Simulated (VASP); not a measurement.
Crystal: AgAu.

```xyz
2
Lattice="2.9180 0.0000 0.0000 0.0000 2.9180 0.0000 0.0000 0.0000 4.1895" Properties=species:S:1:pos:R:3 pbc="T T T"
Ag    0.0000    0.0000    0.0000
Au    1.4590    1.4590    2.0948
```

The cell was built by a generator and needn't be a form met in nature.

| Quantity | Value |
| --- | --- |
| Program | VASP 6.6.1 |
| Task | relaxation of cell and atoms |
| Functional | r2SCAN |
| Potentials or basis | VASP PAW PBE potentials, release 64 (Ag, Au) |
| Cutoff | 600 eV |
| k mesh | 9 × 9 × 6 |
| Occupations | methfessel-paxton, width 0.1 eV |
| Spin | no spin polarisation |

At the start: pressure -3.0 GPa; volume 17.84 Å³/atom.

Problem. Where does the relaxation end?

Solution. Over 9 steps the energy falls by 4.7 meV/atom and the volume is 17.40 Å³/atom (-2.4 %); space group P4/mmm (No. 123, to 0.05 Å).

Step by step:
```csv
step,energy change (eV),largest force (eV/Å),pressure (GPa),volume (Å³)
1,0.0000,0.0000,-3.01,35.67
2,-0.0007,0.0000,3.38,33.97
3,-0.0088,0.0000,0.06,34.78
4,-0.0088,0.0000,0.09,34.77
5,-0.0092,0.0000,0.11,34.78
6,-0.0094,0.0000,0.09,34.79
7,-0.0094,0.0000,0.08,34.79
8,-0.0094,0.0000,-0.11,34.84
9,-0.0094,0.0000,0.00,34.81
```

Final structure:
```
Ag Au
1.0
     2.88188    0.00000    0.00000
     0.00000    2.88188    0.00000
     0.00000    0.00000    4.19114
Ag Au
1 1
Direct
  0.00000 0.00000 0.00000
  0.50000 0.50000 0.50000
```

Caveat: the PAW data sets were made with another functional, which shifts forces and pressure a little.

The r2SCAN cell relaxation behind this (2 atoms in its input) took 5.7 min of wall time on one MPI rank of Intel Xeon Platinum 8488C (Sapphire Rapids). The command was `mpirun -np 1 vasp_std > vasp.out`. The host was shared with other jobs, which can slow a run.
